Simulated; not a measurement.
A plane-wave DFT run (scalar-relativistic PAW potentials unless the input names others): input and command.

```yaml
crystal:
  lattice:
    - [4.4825103107, 0.0, 0.0]
    - [-2.2412551553, 3.8819678018, 0.0]
    - [0.0, 0.0, 7.2448524788]
  atoms:
    - { symbol: W, position: [0.0, 0.0, 0.25] }
    - { symbol: W, position: [0.0, 0.0, 0.75] }
    - { symbol: W, position: [0.3333333333, 0.6666666667, 0.5587740718] }
    - { symbol: W, position: [0.6666666667, 0.3333333333, 0.0587740718] }
    - { symbol: W, position: [0.3333333333, 0.6666666667, 0.9412259282] }
    - { symbol: W, position: [0.6666666667, 0.3333333333, 0.4412259282] }
    - { symbol: S, position: [0.3333333333, 0.6666666667, 0.25] }
    - { symbol: S, position: [0.6666666667, 0.3333333333, 0.75] }
kpoints:
  mp_grid: { grid: [12, 12, 6] }
hamiltonian:
  xc: pbe
  hubbard: { sites: [{ species: W, l: d, u_eff: 6.0 }], double_counting: fll }
scf:
  occupations: { method: tetrahedron_uncorrected }
output:
  forces: true
  eigenvalues: true
  stress: true
accuracy: low
```

```bash
dft run input.yaml --threads 1 --pin off --max-ram 2560MiB --backend cpu --events-out ev --progress --plain --runs-dir out
```

Abridged log:
```
W: projections on atomic orbitals take those of the free atom [Kr 4d10 4f14] 5s2 5p6 5d4 6s2, of charge +0.00 (hamiltonian.pseudopotentials.projection_atoms); the dataset's partial waves leave at most 6.5e-5 of an orbital's norm unspanned inside its sphere
S: projections on atomic orbitals take those of the free atom [Ne] 3s2 3p4, of charge +0.00 (hamiltonian.pseudopotentials.projection_atoms); the dataset's partial waves leave at most 1.6e-7 of an orbital's norm unspanned inside its sphere
Pseudopotentials: kind: paw
Pseudopotential: W, paw, valence charge 14, recommended cutoff 420 eV (normal)
Pseudopotential: S, paw, valence charge 6, recommended cutoff 420 eV (normal)
Functional definition: PBE
Crystal: 8 atoms, lattice volume = 126.067 Å³
Basis set: ecut = 420 eV, 2503 PW (Γ), exchange–correlation on 60×60×100 points (8 copies of the dense FFT grid, shifted against one another)
Bands: 58, of which v1, the nominal top of the filled ones, is band 48 counted from 1 (47 counted from 0)
Symmetry: 24 space group operations
Space group: P63/mmc (ITA 194), of the structure as read, at distance tolerance 5.0e-5 Å
k-points: 76 of 864
Initial density: superposition of atomic densities (chi_scale 0.1, normalization cell, long waves of neutral atoms under a Hubbard term (reshape's long-wave potential 0.00 eV rms, cloud 2.67 Å wide))
Initial wavefunctions: pseudopotential atomic-orbital guess
Functional: x = pbe(κ = 0.804, μ = 0.21951497), c = pbe(β = 0.06672455)
SCF iter   1: F=—  HF=-64061.187627 eV  |F-HF|=—  |Δ(HF+E_count)|=         —  Δρ=5.80e-2  dr2=4.98e0  ethr=3.10e-3  ⟨swp⟩=6.3  Hψ=16761  notcnv=0  defer=15
SCF iter   2: F=—  HF=-64062.511539 eV  |F-HF|=—  |Δ(HF+E_count)|=    1.32e0  Δρ=3.45e-2  dr2=9.87e-1  ethr=3.10e-3  ⟨swp⟩=2.8  Hψ=6933  notcnv=0  defer=281
SCF iter   3: F=—  HF=-64064.096764 eV  |F-HF|=—  |Δ(HF+E_count)|=    1.59e0  Δρ=1.73e-2  dr2=3.38e-1  ethr=1.03e-3  ⟨swp⟩=3.3  Hψ=7490  notcnv=0  defer=284
SCF iter   4: F=—  HF=-64064.449621 eV  |F-HF|=—  |Δ(HF+E_count)|=   3.53e-1  Δρ=9.55e-3  dr2=1.46e-1  ethr=3.52e-4  ⟨swp⟩=3.2  Hψ=7508  notcnv=0  defer=276
SCF iter   5: F=—  HF=-64064.503995 eV  |F-HF|=—  |Δ(HF+E_count)|=   5.44e-2  Δρ=4.06e-3  dr2=2.63e-2  ethr=1.52e-4  ⟨swp⟩=3.3  Hψ=6726  notcnv=0  defer=271
SCF iter   6: F=—  HF=-64064.518252 eV  |F-HF|=—  |Δ(HF+E_count)|=   1.43e-2  Δρ=3.19e-3  dr2=3.21e-2  ethr=2.74e-5  ⟨swp⟩=2.9  Hψ=6644  notcnv=0  defer=272
SCF iter   7: F=—  HF=-64064.517229 eV  |F-HF|=—  |Δ(HF+E_count)|=   1.02e-3  Δρ=7.05e-4  dr2=8.96e-4  ethr=2.74e-5  ⟨swp⟩=2.4  Hψ=6070  notcnv=0  defer=272
SCF iter   8: F=—  HF=-64064.517469 eV  |F-HF|=—  |Δ(HF+E_count)|=   2.40e-4  Δρ=2.53e-4  dr2=1.22e-4  ethr=9.33e-7  ⟨swp⟩=3.2  Hψ=8786  notcnv=0  defer=267
SCF iter   9: F=—  HF=-64064.517531 eV  |F-HF|=—  |Δ(HF+E_count)|=   6.11e-5  Δρ=1.14e-4  dr2=9.42e-6  ethr=1.27e-7  ⟨swp⟩=3.2  Hψ=6776  notcnv=0  defer=265
SCF iter  10: F=—  HF=-64064.517560 eV  |F-HF|=—  |Δ(HF+E_count)|=   2.98e-5  Δρ=5.01e-5  dr2=2.33e-6  ethr=9.82e-9  ⟨swp⟩=3.8  Hψ=9266  notcnv=0  defer=265
SCF iter  11: F=—  HF=-64064.517565 eV  |F-HF|=—  |Δ(HF+E_count)|=   4.13e-6  Δρ=1.76e-5  dr2=3.69e-7  ethr=2.42e-9  ⟨swp⟩=4.7  Hψ=10164  notcnv=0  defer=263
SCF iter  12: F=-64064.517566 eV  HF=-64064.517566 eV  |F-HF|=2.18e-9  |Δ(HF+E_count)|=   1.03e-6  Δρ=5.16e-6  dr2=3.26e-8  ethr=1.04e-10  ⟨swp⟩=10.1  Hψ=18301  notcnv=0
SCF 1 converged in 12 iterations: F = -64064.517566 eV  dr2 = 3.26e-8
SCF converged after 12 iterations
Free energy (F): -64064.517566 eV
Harris-Foulkes:  -64064.517566 eV  (|F-HF|=2.18e-9)
Internal energy: -64064.517032 eV  (E = F + TS)
E sigma→0 (E₀):  -64064.517566 eV
Entropy (-TS):   -0.000533 eV (-0.067 meV/atom)
Fermi energy:    20.139432 eV
--- Forces (eV/Å), atoms counted from 1 ---
  atom   1  W      0.00000000     0.00000000     0.00000000
  atom   2  W      0.00000000     0.00000000     0.00000000
  atom   3  W      0.00000000     0.00000000     0.98406714
  atom   4  W      0.00000000     0.00000000     0.98406714
  atom   5  W      0.00000000     0.00000000    -0.98406714
  atom   6  W      0.00000000     0.00000000    -0.98406714
  atom   7  S      0.00000000     0.00000000     0.00000000
  atom   8  S      0.00000000     0.00000000     0.00000000
--- Stress (GPa, compression-positive) ---
        2.702440       0.000000       0.000000
        0.000000       2.702440       0.000000
        0.000000       0.000000      16.239790
  P = ⅓ Tr σ = 7.2149 GPa (72.149 kbar)
Occupation matrices written to <dir>
```

Apart from outputs, empty bands and the relaxation, which only the reference makes, the input differs from a reference run on usual settings in hamiltonian.hubbard: not typed → {"sites": [{"species": "W", "l": "d", "u_eff": 6.0}], "double_counting": "fll"}; scf.occupations.width: 0.1 → not typed; scf.occupations.method: "gaussian" → "tetrahedron_uncorrected"; accuracy: not typed → "low"; basis.ecutwfc: 420 → not typed. The reference, at the same geometry, ended its own course with pressure -0.02 GPa, largest force 0.003 eV/Å, no gap on the mesh. This run converged in 12 SCF iterations with an energy at zero smearing 5.3 eV/atom above the reference's (the Hamiltonian itself differs), pressure 7.21 GPa, largest force 0.984 eV/Å, no gap on the mesh. Its accuracy level is looser than usual. The Hamiltonian differs as well, so the change in the result can't be put down to that alone.

The run took 89 s on 1 thread of Intel(R) Xeon(R) Platinum 8259CL CPU @ 2.50GHz (Skylake/Cascade Lake) (shared host), peak memory 1.1 GiB.